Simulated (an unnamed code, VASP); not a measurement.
Two plane-wave programs on GaAs

```
Ga As
1.0
    -1.90649    1.90649    2.69531
     1.90649   -1.90649    2.69531
     1.90649    1.90649   -2.69531
Ga As
1 1
Direct
  0.00000 0.00000 0.00000
  0.50000 0.50000 0.00000
```

Change from the starting cell: species swapped into the TlF type (I4/mmm, No. 139).

Alike in both runs: task relaxation of cell and atoms; functional PBE; k mesh 20 × 20 × 20; occupations gaussian, width 0.1 eV; no spin polarisation.

```csv
,VASP,unnamed code
version,VASP 6.6.1,unnamed code
potentials or method,"VASP PAW PBE potentials, release 64 (Ga_d, As)","scalar-relativistic, plane waves, PAW"
plane-wave cutoff (eV),600,420
valence electrons in the cell,18,28
```

|  | VASP | unnamed code | unnamed code less VASP |
| --- | --- | --- | --- |
| gap on the k mesh at the Fermi level, each at its own relaxed structure (eV) | none | none | - |
| relaxed volume (Å³/atom) | 19.63 | 19.59 | -0.036 |
| relaxed cell length with the largest relative difference (Å) | 3.815 | 3.812 | -0.0025 |

A gap of «none» marks a metal or a gap that the smearing closes. The two sets of potentials don't hold the same shells in valence.

Run times:

|  | VASP | unnamed code |
| --- | --- | --- |
| wall time | not given | 53 s |
| run on | 1 core | 1 thread |
| processor | AMD EPYC 7R43 (Zen 3) | AMD EPYC 7R43 (Zen 3) |
| launch command | `mpirun -np 1 vasp_std > vasp.out` | `dft run input.yaml --threads 1 --pin off --max-ram 2048MiB --backend cpu --events-out ev --progress --plain --runs-dir out` |

Each time is that of a single run on a host shared with other jobs, which can slow it. The unnamed code's time covers its whole relaxation, of 2 steps. The unnamed code was a development build. These times show the scale of the cost.
